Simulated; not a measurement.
Computed with DFT PBE, scalar-relativistic, plane waves, PAW. All cells share a 420 eV cutoff and Γ-centred k meshes spaced at most about 0.3 Å⁻¹ (about 0.25 or finer for metals, 2π included). No spin polarisation.

Temperature and zero-point effects are left out.

Task: Order these relaxed structures of Ge2Bi2S by energy, lowest first, with the energy over the lowest of them.
A. Space group P-3m1 (No. 164), trigonal, a = 4.521 Å, c = 9.257 Å. Ge has 1 S at 2.24 Å and 3 Bi at 2.88 Å; Bi has 3 Ge at 2.88 Å and 3 Bi at 3.52 Å; S is surrounded by 2 Ge at 2.24 Å.
B. Space group I4/mmm (No. 139), tetragonal, a = 3.860 Å, c = 16.420 Å. Ge has 4 Ge at 2.73 Å and 4 Bi at 3.13 Å; around Bi lie 4 Ge at 3.13 Å, 4 S at 3.18 Å, 1 Bi at 3.28 Å and 4 Bi at 3.86 Å; S is surrounded by 8 Bi at 3.18 Å.
C. Space group P4/mmm (No. 123), tetragonal, a = 5.552 Å, c = 5.151 Å. Around Ge lie 2 Bi at 2.78 Å, 4 Bi at 3.79 Å and 4 S at 3.79 Å; Bi on its first site has 8 Ge at 3.79 Å and 4 S at 3.93 Å (long against the sum of covalent radii); Bi on its second site has 2 S at 2.58 Å and 4 Ge at 2.78 Å; around S lie 2 Bi at 2.58 Å, 8 Ge at 3.79 Å and 4 Bi at 3.93 Å.

Result: B (0 meV/atom), A (14 meV/atom), C (630 meV/atom). Counting Bi or Ge atoms around S (for each partner element, those within 1.25 times its shortest distance or 1.15 times the sum of covalent radii, where it is the nearest in units of that sum or under 1.3; the shortest distance is added where it exceeds 1.18 times the sum of covalent radii): B has S 8 from 3.2 Å; A has S 2; C has S 2. All come from invented guesses. The lowest form computed isn't among them: it has space group Cmc2_1 (No. 36), 31.6 Å³/atom and lies 153 meV/atom below the best shown. Even the lowest of the cells shown lies +0.17 eV/atom against the elements.

The k mesh leaves some 4 meV/atom of noise in the energy of each metallic cell. Spin–orbit coupling, which can matter for Bi, is left out. Cells relaxed within their symmetry can be saddle points. Some structure types and database cells were kept out of the candidates from the start, so a known form may be missing.
